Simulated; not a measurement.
# NbIr: the cost of one run

All numbers below are computed with an electronic-structure code (DFT, PBE, spin-orbit coupling, plane waves, PAW).

## Step 1: Geometry

The structure is tetragonal, space group P4/mmm (No. 123). Conventional cell: a = 2.999 Å, b = 2.999 Å, c = 3.379 Å, α = 90.00°, β = 90.00°, γ = 90.00°. Around Nb (site symmetry 4/mmm) lie 8 Ir at 2.71 Å and 4 Nb at 3.00 Å. Ir (site symmetry 4/mmm) is surrounded by 8 Nb at 2.71 Å and 4 Ir at 3.00 Å.

The coordinates stand in the input below.

The first density is read from a saved solution for the starting cell.

## Step 2: The walk to rest

The input, input.yaml:

```yaml
crystal:
  lattice:
    - [2.99867, 0.0, 0.0]
    - [0.0, 2.99867, 0.0]
    - [0.0, 0.0, 3.378501]
  atoms:
    - { symbol: Nb, position: [0.0, 0.0, 0.0], spin: 1, spin_axis: [0.0, 0.0, 1.0] }
    - { symbol: Ir, position: [0.5, 0.5, 0.5], spin: 1, spin_axis: [0.0, 0.0, 1.0] }
  symmetry: { tolerance: 0.0003 }
kpoints:
  mp_grid: { grid: [6, 6, 6], shift: [0, 0, 0] }
magnetization:
  noncollinear: true
  spin_orbit: true
scf:
  occupations: { method: fermi_dirac }
  lower_state_search: "off"
hamiltonian:
  pseudopotentials: { kind: paw_fr }
  xc: pbe
basis:
  ecutwfc: 420
  fft_grid_basis: typed
relax:
  max_steps: 60
  cell: { p_target: 0.0 }
output:
  forces: true
  stress: true
  eigenvalues: true
  bader: true
  populations: true
  elf: true
  write_potential: true
  volumetric_format: npy
  dos:
    e_range: [-12, 8]
    de: 0.05
    projected: { site_lists: { Ir: [Ir], Nb: [Nb] } }
    method: { smearing: { sigma: 0.1, scheme: gaussian } }
checkpoint:
  read: saved_state
```

Run with:

```sh
$ dft run input.yaml --threads 2 --pin off --max-ram 3584MiB --backend cpu --events-out ev --progress --plain --runs-dir out
```

What time and memory should one allow on 2 threads of an Arm CPU, shared host?

About 2.3 min, with a peak of 0.49 GiB.
